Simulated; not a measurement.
A free-standing 1T monolayer of ZrO₂, relaxed with r2SCAN. The sheet's in-plane cell has a = 3.266 Å, b = 3.266 Å (γ = 120.0°), and its outermost atoms lie 1.91 Å apart along the normal. Around Zr lie 6 O at 2.11 Å; around O lie 3 Zr at 2.11 Å.

The axes x, y and z are those of this cell:
```yaml
crystal:
  lattice:
    - [3.26611, 0.00000, 0.00000]
    - [-1.63306, 2.82853, 0.00000]
    - [0.00000, 0.00000, 29.28267]
  atoms:
    - { symbol: Zr, position: [0.00000, 0.00000, 0.30735] }
    - { symbol: O, position: [0.33333, 0.66667, 0.33996] }
    - { symbol: O, position: [0.66667, 0.33333, 0.27474] }
```
The sheet repeats along a and b alone.

Unstrained: The PBE gap is indirect, 4.463 eV (Γ–K (0.52 of the way from Γ) to K), below the direct gap of 4.752 eV at Γ. With r2SCAN the valence top lies at Γ–K (0.52 of the way from Γ) and the conduction bottom at K, 4.984 eV higher; the smallest vertical gap, at Γ, is 5.295 eV. The HSE06 gap is indirect, 6.124 eV (Γ–K (0.52 of the way from Γ) to K), below the direct gap of 6.446 eV at Γ. Meshes: PBE 12×12×1, r2SCAN 12×12×1, HSE06 6×6×1. Strains are changes of length per length, and xy shears are angles. After each strain the atoms were relaxed again with r2SCAN within the symmetry that the strain leaves, so tilts or polar shifts that break it weren't tested; points keep the names that they have in the unstrained zone. The cell comes from a prototype generator: it can be a known phase or a hypothetical one. Spin polarisation is off.

**Question.** Estimate what uniaxial -2.0 % along x, other directions held does to the gap.

**Answer.** PBE: the gap goes from 4.463 to 4.517 eV (+0.054 eV); the edges go from Γ–K (0.52) → K to (0.339, -0.172, 0) → Γ. r2SCAN: the gap goes from 4.984 to 5.047 eV (+0.063 eV); the edges go from Γ–K (0.52) → K to (0.339, -0.172, 0) → Γ. The r2SCAN energy rises by 6.9 meV an atom.

**Question.** Estimate what in-plane biaxial +5.0 % does to the gap.

**Answer.** PBE: the gap goes from 4.463 to 3.788 eV (-0.675 eV); the edges go from Γ–K (0.52) → K to Γ–K (0.56) → K. r2SCAN: the gap goes from 4.984 to 4.281 eV (-0.703 eV); the edges go from Γ–K (0.52) → K to Γ–K (0.56) → K. HSE06: the gap goes from 6.124 to 5.385 eV (-0.739 eV); the edges go from Γ–K (0.52) → K to Γ–K (0.56) → K. The r2SCAN energy rises by 91.5 meV an atom.

**Question.** Apply uniaxial +2.5 % along y, other directions held. How far does the gap move, against the unstrained cell?

**Answer.** PBE: the gap goes from 4.463 to 4.273 eV (-0.190 eV); the edges go from Γ–K (0.52) → K to (0.349, -0.177, 0) → K. r2SCAN: the gap goes from 4.984 to 4.788 eV (-0.196 eV); the edges go from Γ–K (0.52) → K to (0.349, -0.177, 0) → K. HSE06: the gap goes from 6.124 to 5.923 eV (-0.201 eV); the edges go from Γ–K (0.52) → K to (0.349, -0.177, 0) → K. The r2SCAN energy rises by 9.7 meV an atom.

**Question.** Apply xy shear, engineering strain (angle) +4.0 %. How far does the gap move, against the unstrained cell?

**Answer.** PBE: the gap goes from 4.463 to 4.345 eV (-0.118 eV); the edges go from Γ–K (0.52) → K to (0.188, -0.344, 0) → Γ. r2SCAN: the gap goes from 4.984 to 4.872 eV (-0.112 eV); the edges go from Γ–K (0.52) → K to (0.188, -0.344, 0) → Γ. HSE06: the gap goes from 6.124 to 5.993 eV (-0.131 eV); the edges go from Γ–K (0.52) → K to (0.188, -0.344, 0) → Γ. The r2SCAN energy rises by 9.9 meV an atom.

Where an edge lies off the special points, it is a point of the mesh or the k point where a search put PBE's edge or least direct gap, reused for the other functionals, whose own edges may lie a little apart.

Coordinates of k points refer to the reciprocal vectors of the primitive cell of the runs.

The meshes of the hybrids are coarse, so their gaps aren't converged to the digits shown.

Wall times with 3 atoms in the input: PBE single point (5 runs), 1.7 to 5.5 s each; r2SCAN single point (5 runs), 4.8 to 15 s each; HSE06 single point (4 runs), 47 s to 2.3 min each. They ran on 4 threads of Arm Neoverse V2. Launch command: `dft run input.yaml --threads 4 --pin off --max-ram 5529MiB --backend cpu --events-out ev --progress --plain --runs-dir out`. The times give a sense of scale, and aren't a controlled comparison. The hosts were shared, so the times are rough. The program was a development build.
